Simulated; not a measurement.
**What a trial cell of ScTaN₂ relaxes into**

Theory: DFT PBE, scalar-relativistic, plane waves, PAW. Cutoff 420 eV, Gaussian smearing, Γ-centred meshes. Cell and atoms relax first on a coarse mesh, the cell is then made exact in the group found at 0.06 to 0.08 Å, and last on a converged mesh; the steps can't lower the symmetry of their start. No spin polarisation.

Recipe of this trial structure of ScTaN₂: species swapped into a database cell of LaGdN2 (P4/mmm, No. 123), with Ta on the La sites and Sc on the Gd sites. Lengths were set from tabulated atomic sizes, so they are only a guess.

```yaml
crystal:
  lattice:
    - [3.24755, 0.00000, 0.00000]
    - [0.00000, 3.24755, 0.00000]
    - [0.00000, 0.00000, 4.58850]
  atoms:
    - { symbol: Sc, position: [0.00000, 0.00000, 0.00000] }
    - { symbol: Ta, position: [0.50000, 0.50000, 0.50000] }
    - { symbol: N, position: [0.00000, 0.00000, 0.50000] }
    - { symbol: N, position: [0.50000, 0.50000, 0.00000] }
```

Formation energies are uncorrected and refer to the elements' standard structures at the same level (N₂ as a molecule).

**Question.** Describe the relaxed structure.

**Answer.** The symmetry stays P4/mmm (No. 123). The volume per atom shrinks by 10.0 %, from 12.1 to 10.9 Å³. The shortest distance goes from 2.29 Å (Sc–N and Ta–N) to 2.20 Å (Sc–N and Ta–N). Conventional cell: a = 3.143 Å, c = 4.407 Å. Sc has 6 N at 2.20–2.22 Å, 8 Ta at 3.13 Å and 4 Sc at 3.14 Å; Ta has 6 N at 2.20–2.22 Å, 8 Sc at 3.13 Å and 4 Ta at 3.14 Å; around N on its first site lie 2 Sc at 2.20 Å and 4 Ta at 2.22 Å; around N on its second site lie 2 Ta at 2.20 Å and 4 Sc at 2.22 Å.

```
Sc Ta N
1.0
     3.14311    0.00000    0.00000
     0.00000    3.14311    0.00000
     0.00000    0.00000    4.40729
Sc Ta N
1 1 2
Direct
  0.00000 0.00000 0.00000
  0.50000 0.50000 0.50000
  0.00000 0.00000 0.50000
  0.50000 0.50000 0.00000
```

**Question.** How does it come out in energy, and is it a metal?

**Answer.** The formation energy is −1.47 eV/atom and the gap on the 12×12×8 mesh of the 4-atom cell is 0 eV (a metal).

The last run used Gaussian smearing of 0.10 eV. These runs have no spin–orbit coupling, which can matter for Ta. Symmetry constrained the relaxation, so the result can be a saddle point. Another cell of the same search, in R-3m, lies 43 meV/atom lower, so this cell isn't the stable form at this level.

Wall time of the runs with 4 atoms in the input, where recorded: PBE single point, 5.2 s; PBE cell relaxation (3 runs), 4.9 to 31 s each. They ran on one thread of Arm Neoverse V2. Launch command: `dft run input.yaml --threads 1 --pin off --max-ram 2560MiB --backend cpu --events-out ev --progress --plain --runs-dir out`. This isn't a like-for-like benchmark. The hosts were shared, and the program was a development build.
